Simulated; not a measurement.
**YSi₂Ir₂ single point**

input.yaml

```yaml
crystal:
  lattice:
    - [0.0, 4.218926, 0.0]
    - [4.218926, 0.0, 0.0]
    - [2.109463, 2.109463, -4.8411]
  atoms:
    - { symbol: "Y", position: [0.0, 0.0, 0.0] }
    - { symbol: Ir, position: [0.75, 0.25, 0.5] }
    - { symbol: Ir, position: [0.25, 0.75, 0.5] }
    - { symbol: Si, position: [0.375, 0.375, 0.25] }
    - { symbol: Si, position: [0.625, 0.625, 0.75] }
  symmetry: { tolerance: 0.0003 }
kpoints:
  mp_grid: { grid: [9, 9, 9], shift: [0, 0, 0] }
  band_path:
    path:
      - [0.0, 0.0, 0.0]
      - [0.5, 0.5, 0.5]
      - [0.5, 0.5, 0.25]
      - [0.0, 0.5, 0.0]
      - [0.0, 0.0, 0.0]
      - [0.0, 0.0, -0.5]
      - [0.0, 0.40506514, -0.29746743]
      - [0.0, 0.59493486, 0.29746743]
      - [0.0, 0.0, 0.0]
      - [0.5, 0.5, 0.5]
      - [0.40506514, 0.59493486, 0.5]
    npoints: 6
magnetization:
  spin_polarized: false
scf:
  occupations: { method: fermi_dirac }
  lower_state_search: "off"
  max_iter: 200
hamiltonian:
  pseudopotentials: { kind: paw }
  xc: pbe
basis:
  ecutwfc: 420
  fft_grid_basis: typed
output:
  forces: true
  stress: true
  eigenvalues: true
  bader: true
  populations: true
  elf: true
  write_potential: true
  volumetric_format: npy
  dos:
    e_range: [-12, 8]
    de: 0.05
    projected: { site_lists: { Ir: [Ir], Si: [Si], "Y": ["Y"] } }
checkpoint:
  read: saved_state
```

The saved state is an earlier solution for the same cell, perhaps on another mesh. 

Output (shortened):

```
SCF iter   1: F=—  Δρ=6.53e-4  dr2=3.54e-4
SCF iter   2: F=—  Δρ=3.74e-4  dr2=1.44e-4
SCF iter   3: F=—  Δρ=5.47e-5  dr2=3.62e-6
SCF iter   4: F=—  Δρ=1.48e-5  dr2=1.80e-7
SCF iter   5: F=-28996.1346 eV  Δρ=2.95e-6  dr2=1.02e-8
SCF iter   6: F=-28996.1346 eV  Δρ=5.81e-7  dr2=4.49e-10
Free energy (F): -28996.1346 eV
Harris-Foulkes:  -28996.1346 eV  (|F-HF|=1.13e-10)
Internal energy: -28996.0607 eV  (E = F + TS)
E sigma→0 (E₀):  -28996.0976 eV
Entropy (-TS):   -0.0739 eV (-14.786 meV/atom)
Fermi energy:    15.5919 eV
--- Per-component energies (eV) ---
  E_band       = -487.3538
  E_kinetic    = 1636.7472
  E_local      = -4404.3046  (includes V_loc(G=0)·N_el)
  E_nonlocal   = 243.7888
  E_hartree    = 1727.8938
  E_xc         = -822.9911
  E_vxc        = -897.2700  (∫ρ·V_xc dr)
  E_paw        = -22297.6123  (= ΣΔE_a)
  E_vpaw       = -522.1021  (= ΣTr[D̂ρ^β])
  E_aug_tail   = 0.0001  (compensation charges beyond the density's cutoff)
  E_ewald      = -5079.5826
  E_smearing   = -0.0739  (= −TS)
--- Forces (eV/Å), atoms counted from 1 ---
  atom   1  Y      0.0000     0.0000     0.0000
  atom   2  Ir     0.0000     0.0000     0.0000
  atom   3  Ir     0.0000     0.0000     0.0000
  atom   4  Si     0.0000     0.0000     0.3769
  atom   5  Si     0.0000     0.0000    -0.3769
--- Stress (GPa, compression-positive) ---
       -9.4203       0.0000       0.0000
        0.0000      -9.4203       0.0000
        0.0000       0.0000       2.4832
  P = ⅓ Tr σ = -5.4525 GPa (-54.525 kbar)
--- Löwdin populations: 5 sites ---
  site symbol       q [e]
     0      Y     10.6241
     1     Ir     16.6992
     2     Ir     16.6992
     3     Si      4.2156
     4     Si      4.2156
  spilling = 0.0103 (of n_electrons = 53.0000)
```

Origin: a known structure type with other elements, at an estimated volume, so it need not be a known compound.

Time and hardware: the run behind this (5 atoms in its input) took 87 s (wall time) on one thread (processor not recorded). The program was a development build.
